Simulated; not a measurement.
**⁹¹Zr fingerprints of the forms of ZrO2**

All values are calculated (DFT, r2SCAN, plane waves and PAW, scalar-relativistic, 500 eV cutoff), not measured. Q(⁹¹Zr) = -176.0 mb, I = 5/2. The cells come from the COD, with the atoms relaxed (PBE, cell held). Spin–orbit coupling is left out.

Question: Rank the structures by their largest ⁹¹Zr |C_Q|, smallest first.
A.
ZrO2
Space group P4_2/nmc:1 (No. 137); a = 3.5961, c = 5.1770 Å.

| site | Wyckoff | site symmetry | x | y | z |
| --- | --- | --- | --- | --- | --- |
| Zr | 2a | -4m2 | 0.0000 | 0.0000 | 0.0000 |
| O | 4d | 2mm. | 0.0000 | 0.5000 | 0.2012 |
B.
ZrO2
```cif
data_ZrO2
_symmetry_space_group_name_H-M 'Pca2_1'
_symmetry_Int_Tables_number 29
_cell_length_a 5.2600
_cell_length_b 5.0680
_cell_length_c 5.0770
_cell_angle_alpha 90.000
_cell_angle_beta 90.000
_cell_angle_gamma 90.000
loop_
_atom_site_label
_atom_site_type_symbol
_atom_site_symmetry_multiplicity
_atom_site_Wyckoff_symbol
_atom_site_fract_x
_atom_site_fract_y
_atom_site_fract_z
Zr Zr 4 a 0.9690 0.7329 0.7535
O5 O 4 a 0.6315 0.9287 0.8894
O9 O 4 a 0.7672 0.4610 0.0011
```

Answer: B (19.1 MHz), A (22.5 MHz).

Cost: two timed runs behind this (inputs of 6 to 12 atoms) took 12 s of wall time each, on 1 to 4 threads of AMD EPYC 9R45 (Zen 5) or Intel Xeon 6975P-C (Granite Rapids). The hosts were shared, and the program was a development build.
